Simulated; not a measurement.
Sr₃Ir: from a trial structure to a relaxed crystal

Theory: DFT PBE, scalar-relativistic, plane waves, PAW.

Sr₃Ir was placed on the A15 structure type (Pm-3n, No. 223), with Ir in place of Si, Sr in place of Cr, at a guessed volume.

Input of the last, converged step (default PAW datasets):

```yaml
crystal:
  lattice:
    - [6.3603074285, 0.0, 0.0]
    - [0.0, 6.3603074285, 0.0]
    - [0.0, 0.0, 6.3603074285]
  atoms:
    - { symbol: Sr, position: [0.0, 0.5, 0.25] }
    - { symbol: Sr, position: [0.0, 0.5, 0.75] }
    - { symbol: Sr, position: [0.25, 0.0, 0.5] }
    - { symbol: Sr, position: [0.75, 0.0, 0.5] }
    - { symbol: Sr, position: [0.5, 0.75, 0.0] }
    - { symbol: Sr, position: [0.5, 0.25, 0.0] }
    - { symbol: Ir, position: [0.0, 0.0, 0.0] }
    - { symbol: Ir, position: [0.5, 0.5, 0.5] }
basis:
  ecutwfc: 420
kpoints:
  mp_grid: { grid: [6, 6, 6] }
hamiltonian:
  xc: pbe
scf:
  occupations: { method: gaussian, width: 0.1 }
output:
  forces: true
  stress: true
  eigenvalues: true
relax:
  adjacent_minimum: "off"
  f_tol: 0.01
  max_steps: 80
  cell: { stress_tol: 0.05 }
```

Launched as:

```bash
dft run input.yaml --threads 1 --pin off --max-ram 2560MiB --backend cpu --events-out ev --progress --plain --runs-dir out
```

The run took 56 s on 1 thread of Intel(R) Xeon(R) Platinum 8259CL CPU @ 2.50GHz (Skylake/Cascade Lake), with other jobs on the host, peak memory 0.63 GiB.

End of the output:

```
SCF converged after 6 iterations
Free energy (F): -45133.417251 eV
Harris-Foulkes:  -45133.417251 eV  (|F-HF|=7.28e-12)
Internal energy: -45133.377841 eV  (E = F + TS)
E sigma→0 (E₀):  -45133.397546 eV
Entropy (-TS):   -0.039410 eV (-4.926 meV/atom)
Fermi energy:    9.655887 eV
--- Per-component energies (eV) ---
  E_band       = -1161.682733
  E_kinetic    = 2709.936663
  E_local      = -8184.937631  (includes V_loc(G=0)·N_el)
  E_nonlocal   = 1366.623970
  E_hartree    = 2609.360035
  E_xc         = -1568.893328
  E_vxc        = -1562.995996  (∫ρ·V_xc dr)
  E_paw        = -34615.884528  (= ΣΔE_a)
  E_vpaw       = -709.029524  (= ΣTr[D̂ρ^β])
  E_aug_tail   = 0.000120  (compensation charges beyond the density's cutoff)
  E_ewald      = -7449.583142
  E_smearing   = -0.039410  (= −TS)
  E_closure    =  0.000000  (closes the sum)
  Σ components = -45133.417251   (vs F -45133.417251, Δ=0.00e0)
--- Forces (eV/Å), atoms counted from 1 ---
  atom   1  Sr     0.00000000     0.00000000     0.00000000
  atom   2  Sr     0.00000000     0.00000000     0.00000000
  atom   3  Sr     0.00000000     0.00000000     0.00000000
  atom   4  Sr     0.00000000     0.00000000     0.00000000
  atom   5  Sr     0.00000000     0.00000000     0.00000000
  atom   6  Sr     0.00000000     0.00000000     0.00000000
  atom   7  Ir     0.00000000     0.00000000     0.00000000
  atom   8  Ir     0.00000000     0.00000000     0.00000000
  max |Σ_I F_I| component: 6.36e-18 eV/Å
--- Stress (GPa, compression-positive) ---
        0.040642       0.000000       0.000000
        0.000000       0.040642       0.000000
        0.000000       0.000000       0.040642
  P = ⅓ Tr σ = 0.0406 GPa (0.406 kbar)
--- Relaxed structure (1 steps of the walk, 1 accepted, 1 SCFs on fresh bases) ---
  F+E_penalty+E_count = -45133.41725138 eV   max|allowed force component| = 2.718e-17 eV/Å   (the final SCF, on the basis selected at the relaxed cell)
  cell:  # Å, volume = 257.2968 Å³
    - [6.360307, 0.0, 0.0]
    - [0.0, 6.360307, 0.0]
    - [0.0, 0.0, 6.360307]
  atoms:
    - { symbol: Sr, position: [0.0, 0.500000, 0.250000] }
    - { symbol: Sr, position: [0.0, 0.500000, 0.750000] }
    - { symbol: Sr, position: [0.250000, 0.0, 0.500000] }
    - { symbol: Sr, position: [0.750000, 0.0, 0.500000] }
    - { symbol: Sr, position: [0.500000, 0.750000, 0.0] }
    - { symbol: Sr, position: [0.500000, 0.250000, 0.0] }
    - { symbol: Ir, position: [0.0, 0.0, 0.0] }
    - { symbol: Ir, position: [0.500000, 0.500000, 0.500000] }
```

Total energies depend on the potentials used, so only differences within one code and one set of settings carry meaning.

The result has space group Pm-3n (No. 223). Sr is coordinated by 2 Sr at 3.18 Å, 4 Ir at 3.56 Å and 8 Sr at 3.89 Å; Ir is coordinated by 12 Sr at 3.56 Å.

Against the elements it lies at 0.32 eV/atom. Energies over the elements count from the elements' standard structures at the same level, with no empirical corrections.

The k mesh leaves about 4 meV/atom of noise in metals. Spin–orbit coupling is left out.

A structure relaxed within its symmetry needn't be a true minimum.